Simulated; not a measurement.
Below is a relaxed structure of MgCd₄S₃. The cell was found from a proposed guess, not taken from experiment.

All numbers below come from an electronic-structure code, DFT PBE, scalar-relativistic, plane waves, PAW. Cutoff 420 eV, Γ-centred mesh, Gaussian smearing, no spin polarisation.

```
Mg Cd S
1.0
    -1.92858    1.92858   11.59716
     1.92858   -1.92858   11.59716
     1.92858    1.92858  -11.59716
Mg Cd S
1 4 3
Cartesian
  0.0000 0.0000 0.0000
  0.0000 0.0000 5.3778
  0.0000 0.0000 17.8165
  0.0000 0.0000 8.8835
  0.0000 0.0000 14.3108
  0.0000 0.0000 2.6887
  0.0000 0.0000 20.5057
  0.0000 0.0000 11.5972
```

The zero of energy is the elements' standard structures at the same level; no fitted shifts are applied.

**Question.** What space group does it have?

**Answer.** I4/mmm (No. 139). Conventional cell: a = 3.857 Å, c = 23.194 Å. Around Mg lie 6 S at 2.69–2.73 Å; around Cd on its first site lie 1 S at 2.69 Å and 4 Cd at 2.85 Å; Cd on its second site is surrounded by 5 S at 2.71–2.73 Å; around S on a site of symmetry 4mm lie 1 Mg at 2.69 Å and 5 Cd at 2.69–2.73 Å; 1 more site not described.

**Question.** What is its formation energy per atom?

**Answer.** −0.54 eV/atom.

**Question.** Is it a metal?

**Answer.** Yes, bands cross the Fermi level on the 12×12×12 mesh.

The last run used a 12×12×12 mesh for its 8-atom cell and Gaussian smearing of 0.10 eV. The reference form of S is held partly by dispersion forces, which this level lacks. A structure relaxed within its symmetry needn't be a true minimum. Another cell of the same search, in P-3m1, lies 48 meV/atom lower, so this cell isn't the stable form at this level.

Run times: 3 of the runs behind this (PBE cell relaxation; inputs of 8 atoms) needed 93 s to 7.3 min of wall time each, on one thread of Intel Xeon Platinum 8259CL (Skylake/Cascade Lake). Launch command: `dft run input.yaml --threads 1 --pin off --max-ram 2560MiB --backend cpu --events-out ev --progress --plain --runs-dir out`. The hosts were shared, and the program was a development build.
